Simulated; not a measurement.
Start of a relaxation of Ti3C:

```cif
data_structure
_symmetry_space_group_name_H-M 'C2/m'
_symmetry_Int_Tables_number 12
_cell_length_a 5.0280
_cell_length_b 8.8069
_cell_length_c 5.0181
_cell_angle_alpha 90.000
_cell_angle_beta 108.990
_cell_angle_gamma 90.000
_cell_volume 210.11
loop_
_atom_site_label
_atom_site_type_symbol
_atom_site_symmetry_multiplicity
_atom_site_Wyckoff_symbol
_atom_site_fract_x
_atom_site_fract_y
_atom_site_fract_z
_atom_site_occupancy
Ti1 Ti 4 i 0.23090 0.00000 0.24620 1
Ti2 Ti 8 j 0.75340 0.17460 0.24210 1
C1 C 4 g 0.00000 0.16660 0.00000 1
```

The calculation used an electronic-structure code, DFT PBE, scalar-relativistic, plane waves, PAW. Cutoff 420 eV, Gaussian smearing, Γ-centred meshes. Cell and atoms relax first on a coarse mesh, the cell is then made exact in the group found at 0.06 to 0.08 Å, and last on a converged mesh; the steps can't lower the symmetry of their start. No spin polarisation.

A guess keeps its type if space group and coordination stay and the shape of the cell changes little (axis ratios within about 15 %, angles within 6°); the volume may change.

Question: Will the relaxed cell still be of the starting type?

Answer: It keeps its type. The symmetry stays C2/m (No. 12). The volume per atom grows by 11.3 %, from 13.1 to 14.6 Å³. The shortest distance goes from 2.00 Å (Ti–C) to 2.09 Å (Ti–C). Counting neighbours within 15 % of an atom's shortest distance, the start has C 6, Ti 2 and the end C 6, Ti 2.

The last run used an 8×8×6 mesh (in the run's order of axes) for its 8-atom cell and Gaussian smearing of 0.10 eV. A structure relaxed within its symmetry needn't be a true minimum. Another cell of the same search, in P-3m1, lies 28 meV/atom lower, so this cell isn't the stable form at this level.

Wall times, where recorded: PBE single point (8 atoms), 39 s; PBE cell relaxation (3 runs, 4 to 8 atoms), 26 s to 4.5 min each. They ran on one thread of Intel Xeon at 2.7 GHz. Launch command: `dft run input.yaml --threads 1 --pin off --max-ram 2560MiB --backend cpu --events-out ev --progress --plain --runs-dir out`. This isn't a like-for-like benchmark. The hosts were shared, so the times are rough. The program was a development build.
